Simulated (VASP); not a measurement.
**YN in VASP: one cell, several levels of theory**

What does VASP give for YN built on the rocksalt prototype, under -3.0 % biaxial strain in the (111) plane, free along [111], the cell held fixed? Runs: PBE, r2SCAN. The results are then set beside those of the unnamed code for the same cell.

The runs shown are made with VASP 6.6.1. PAW datasets, plane waves. Calculated at 0 K for a non-magnetic cell.

**1. The cell**

The cell comes from an earlier relaxation with r2SCAN in another program, then strained, with the atoms relaxed again.

Space group R-3m (No. 166), trigonal; a = 3.358 Å, c = 8.603 Å in the conventional setting, 14.00 Å³ an atom. Near Y stand 6 N at 2.41 Å; near N stand 6 Y at 2.41 Å.

As a file:

```cif
data_structure
_symmetry_space_group_name_H-M 'R-3m:H'
_symmetry_Int_Tables_number 166
_cell_length_a 3.3582
_cell_length_b 3.3582
_cell_length_c 8.6026
_cell_angle_alpha 90.000
_cell_angle_beta 90.000
_cell_angle_gamma 120.000
_cell_volume 84.02
loop_
_atom_site_label
_atom_site_type_symbol
_atom_site_symmetry_multiplicity
_atom_site_Wyckoff_symbol
_atom_site_fract_x
_atom_site_fract_y
_atom_site_fract_z
_atom_site_occupancy
Y1 Y 3 a 0.00000 0.00000 0.00000 1
N1 N 3 b 0.66667 0.33333 0.83333 1
```

**2. PBE**

Contents of INCAR:

```
ENCUT = 520.000000
SIGMA = 0.020000
EDIFF = 1.00e-07
GGA = PE
PREC = Accurate
IBRION = -1
ISIF = 2
ISMEAR = -1
NBANDS = 15
NELM = 120
NSW = 0
LASPH = .TRUE.
LCHARG = .FALSE.
LWAVE = .FALSE.
LREAL = .FALSE.
```

Contents of KPOINTS:

```
KPOINTS created by Atomic Simulation Environment
0
Gamma
10 10 10
0 0 0
```

Contents of KPOINTS_OPT:

```
special points
7
Reciprocal
0.0000000000 0.0000000000 0.0000000000 1
0.5000000000 0.0000000000 0.5000000000 1
0.6250000000 0.2500000000 0.6250000000 1
0.3750000000 0.3750000000 0.7500000000 1
0.5000000000 0.5000000000 0.5000000000 1
0.5000000000 0.2500000000 0.7500000000 1
0.0000000000 0.5000000000 0.5000000000 1
```

Contents of POSCAR:

```
Y  N
 1.0000000000000000
     0.0725075393000000    2.4471142377000001    2.4471142377000001
     2.4471142377000001    0.0725075393000000    2.4471142377000001
     2.4471142377000001    2.4471142377000001    0.0725075393000000
 Y   N
   1   1
Cartesian
  0.0000000000000000  0.0000000000000000  0.0000000000000000
  2.4833680073500002  2.4833680073500002  2.4833680073500002
```

The run uses the recommended PBE PAW datasets (16 valence electrons a neutral cell).

Launch:

```sh
mpirun -np 1 vasp_std
```

Printed to the terminal (iteration lines stand in OSZICAR):

```text
POSCAR found type information on POSCAR Y N
 POSCAR found :  2 types and       2 ions
 LDA part: xc-table for (Slater+PW92), standard interpolation
 POSCAR, INCAR and KPOINTS ok, starting setup
 FFT: planning ... GRIDC
 FFT: planning ... GRID_SOFT
 FFT: planning ... GRID
 WAVECAR not read
 entering main loop
 Start KPOINTS_OPT (optional k-point list driver)
k-point batch [1-7\7]
```

OSZICAR:

```text
N       E                     dE             d eps       ncg     rms          rms(c)
DAV:   1     0.521910321958E+02    0.52191E+02   -0.84830E+03  3512   0.108E+03
DAV:   2    -0.188702239029E+02   -0.71061E+02   -0.64856E+02  4688   0.228E+02
DAV:   3    -0.217910816226E+02   -0.29209E+01   -0.29039E+01  4484   0.396E+01
DAV:   4    -0.218439401341E+02   -0.52859E-01   -0.52844E-01  4130   0.513E+00
DAV:   5    -0.218446933764E+02   -0.75324E-03   -0.75324E-03  4315   0.522E-01    0.337E+01
DAV:   6    -0.183875396337E+02    0.34572E+01   -0.86175E+00  3893   0.251E+01    0.353E+01
DAV:   7    -0.181792436378E+02    0.20830E+00   -0.53986E-01  4406   0.650E+00    0.252E+01
DAV:   8    -0.181766576767E+02    0.25860E-02   -0.22302E-01  5418   0.422E+00    0.975E+00
DAV:   9    -0.181558717147E+02    0.20786E-01   -0.31739E-02  4956   0.184E+00    0.165E+00
DAV:  10    -0.181563337220E+02   -0.46201E-03   -0.36412E-03  3874   0.536E-01    0.368E-01
DAV:  11    -0.181563354442E+02   -0.17223E-05   -0.21107E-04  4461   0.126E-01    0.268E-01
DAV:  12    -0.181563280737E+02    0.73705E-05   -0.17688E-05  4614   0.331E-02    0.795E-02
DAV:  13    -0.181563294993E+02   -0.14255E-05   -0.10705E-06  3628   0.104E-02    0.675E-03
DAV:  14    -0.181563296166E+02   -0.11736E-06   -0.90022E-08  3318   0.260E-03    0.166E-03
DAV:  15    -0.181563295545E+02    0.62105E-07   -0.14533E-08  1929   0.994E-04
   1 F= -.18156330E+02 E0= -.18156268E+02  d E =-.123222E-03
       N       E                     dE             ncg
DAV:   1     0.211480251091E+04   -0.47466E+04      210
DAV:   2     0.168801724181E+04   -0.42679E+03      280
DAV:   3     0.166906930041E+04   -0.18948E+02      289
DAV:   4     0.166874920173E+04   -0.32010E+00      246
DAV:   5     0.166874716397E+04   -0.20378E-02      252
DAV:   6     0.166874714093E+04   -0.23041E-04      260
DAV:   7     0.166874714072E+04   -0.21289E-06      252
DAV:   8     0.166874714072E+04   -0.31596E-08      196
```

The lines after F= are the extra pass for the points of KPOINTS_OPT, at fixed density; their E is not a total energy.

From OUTCAR:

```text
k-points           NKPTS =    116   k-points in BZ     NKDIM =    116   number of bands    NBANDS=     15

   NELECT =      16.0000    total number of electrons

   dimension x,y,z NGX =    28 NGY =   28 NGZ =   28
   dimension x,y,z NGXF=    56 NGYF=   56 NGZF=   56

  energy-cutoff  :      520.00
  volume of cell :       28.01
      direct lattice vectors                 reciprocal lattice vectors
     0.072507539  2.447114238  2.447114238    -0.213635090  0.207487280  0.207487280
     2.447114238  0.072507539  2.447114238     0.207487280 -0.213635090  0.207487280
     2.447114238  2.447114238  0.072507539     0.207487280  0.207487280 -0.213635090

 k-points in reciprocal lattice and weights: KPOINTS created by Atomic Simulation Env
   0.00000000  0.00000000  0.00000000       0.001
   0.10000000 -0.00000000 -0.00000000       0.006
   0.20000000 -0.00000000 -0.00000000       0.006
   0.30000000  0.00000000 -0.00000000       0.006
   0.40000000  0.00000000  0.00000000       0.006
   0.50000000  0.00000000  0.00000000       0.003
   0.10000000  0.10000000 -0.00000000       0.006
   0.20000000  0.10000000 -0.00000000       0.012
[... 108 more k-points ...]

 E-fermi :   4.4960

 k-point     1 :       0.0000    0.0000    0.0000
  band No.  band energies     occupation
      1     -36.2534      2.00000
      2     -15.8795      2.00000
      3     -15.8419      2.00000
      4     -15.8419      2.00000
      5      -8.6096      2.00000
      6       4.2874      1.99994
      7       4.4875      1.20708
      8       4.4875      1.20708
      9       7.1741      0.00000
     10       7.7850      0.00000
     11       7.7850      0.00000
     12       9.0341      0.00000
     13       9.7307      0.00000
     14       9.7307      0.00000
     15      15.3983      0.00000

 k-point     2 :       0.1000   -0.0000   -0.0000
  band No.  band energies     occupation
      1     -36.2390      2.00000
      2     -15.9966      2.00000
      3     -15.8826      2.00000
      4     -15.8543      2.00000
      5      -8.4117      2.00000
      6       3.8188      2.00000
      7       3.9424      2.00000
      8       4.1386      2.00000
      9       7.4324      0.00000
     10       7.8363      0.00000
     11       8.0396      0.00000
     12       9.6214      0.00000
     13      10.2711      0.00000
     14      10.2753      0.00000
     15      16.1261      0.00000

 k-point     3 :       0.2000   -0.0000   -0.0000
  band No.  band energies     occupation
      1     -36.2009      2.00000
      2     -16.3614      2.00000
      3     -15.9019      2.00000
      4     -15.8865      2.00000
      5      -7.9139      2.00000
      6       2.5922      2.00000
      7       3.1574      2.00000
      8       3.4289      2.00000
      9       7.9253      0.00000
     10       8.2400      0.00000
     11       8.7479      0.00000
     12      10.8512      0.00000
     13      11.5452      0.00000
     14      11.5731      0.00000
     15      17.8377      0.00000

 k-point     4 :       0.3000    0.0000   -0.0000
  band No.  band energies     occupation
      1     -36.1534      2.00000
      2     -16.7688      2.00000
      3     -15.9258      2.00000
      4     -15.9247      2.00000
      5      -7.3203      2.00000
      6       1.3879      2.00000
      7       2.4460      2.00000
      8       2.7641      2.00000
      9       8.4931      0.00000
     10       9.2417      0.00000
     11       9.7892      0.00000
     12      11.9308      0.00000
     13      13.0452      0.00000
     14      13.0996      0.00000
     15      18.9855      0.00000

 k-point     5 :       0.4000    0.0000    0.0000
  band No.  band energies     occupation
      1     -36.1145      2.00000
      2     -17.0713      2.00000
      3     -15.9572      2.00000
      4     -15.9427      2.00000
      5      -6.8390      2.00000
      6       0.5287      2.00000
      7       1.9745      2.00000
      8       2.3217      2.00000
      9       9.3966      0.00000
     10      10.3525      0.00000
     11      10.8809      0.00000
     12      12.0712      0.00000
     13      14.3903      0.00000
     14      14.4601      0.00000
     15      18.8253      0.00000

 k-point     6 :       0.5000    0.0000    0.0000
  band No.  band energies     occupation
      1     -36.0996      2.00000
      2     -17.1816      2.00000
      3     -15.9691      2.00000
      4     -15.9495      2.00000
      5      -6.6509      2.00000
      6       0.2133      2.00000
      7       1.8111      2.00000
      8       2.1683      2.00000
      9      10.0673      0.00000
     10      11.1234      0.00000
     11      11.4052      0.00000
     12      11.4170      0.00000
     13      15.0578      0.00000
     14      15.1417      0.00000
     15      18.0382      0.00000

 k-point     7 :       0.1000    0.1000   -0.0000
  band No.  band energies     occupation
      1     -36.2352      2.00000
      2     -15.9992      2.00000
      3     -15.9046      2.00000
      4     -15.8769      2.00000
      5      -8.3635      2.00000
      6       3.3010      2.00000
      7       4.1577      2.00000
      8       4.2978      1.99990
      9       7.0763      0.00000
     10       8.0797      0.00000
     11       8.4046      0.00000
     12       9.3900      0.00000
     13       9.8757      0.00000
     14      11.1133      0.00000
     15      16.2977      0.00000

 k-point     8 :       0.2000    0.1000   -0.0000
  band No.  band energies     occupation
      1     -36.2058      2.00000
      2     -16.2553      2.00000
      3     -15.9448      2.00000
      4     -15.9018      2.00000
      5      -8.0125      2.00000
      6       2.4563      2.00000
      7       3.6603      2.00000
      8       3.7996      2.00000
      9       7.0208      0.00000
     10       8.7516      0.00000
     11       9.0050      0.00000
     12      10.1140      0.00000
     13      10.5464      0.00000
     14      12.4392      0.00000
     15      17.6445      0.00000

[... the tables of k-points 9 to 116 left out ...]

  Total        1.5815508      1.5815508      1.5815508     -0.7083371     -0.7083371     -0.7083371
  in kB       90.4772247     90.4772247     90.4772247    -40.5224921    -40.5224921    -40.5224921
  external PRESSURE =      90.4772247 kB  Pullay stress =       0.0000000 kB

 POSITION                                       TOTAL-FORCE (eV/Angst)
 -----------------------------------------------------------------------------------
      0.00000      0.00000      0.00000         0.000000      0.000000      0.000000
      2.48337      2.48337      2.48337         0.000000      0.000000     -0.000000
 -----------------------------------------------------------------------------------
    total drift:                                0.000000      0.000000      0.000000

  FREE ENERGIE OF THE ION-ELECTRON SYSTEM (eV)
  ---------------------------------------------------
  free  energy   TOTEN  =       -18.1563295545 eV

  energy  without entropy=      -18.1562063326  energy(sigma->0) =      -18.15626794
```

Hardware: 1 MPI rank of Intel Xeon Platinum 8488C, shared host.

The levels at the points of KPOINTS_OPT are read from vasprun.xml.

Band energies at the special points (eV, zero at the top of v, the last band that the electrons fill by count):

| point | v−1 | v | c | c+1 |
| --- | --- | --- | --- | --- |
| Γ | 0.00 | 0.00 | 2.69 | 3.30 |
| X | -0.50 | -0.34 | 0.03 | 7.01 |
| U | -1.61 | -1.29 | 2.30 | 6.51 |
| K | -1.61 | -1.29 | 2.30 | 6.51 |
| L | -2.21 | -2.21 | 5.68 | 6.31 |
| W | -1.65 | -1.52 | 3.96 | 4.09 |

The PBE gap is 0.03 eV and indirect (Γ to X), with 0.37 eV as the least direct one. Pressure: 9.05 GPa; the forces vanish within 0.01 eV/Å.

(Part 1 of 2 ends here.)

Wall times with 2 atoms in the input: PBE single point, 65 s; r2SCAN single point, 3.7 min. They ran on one MPI rank of Intel Xeon Platinum 8488C. The times give a sense of scale, and aren't a controlled comparison. The machines were shared, so the times are rough.
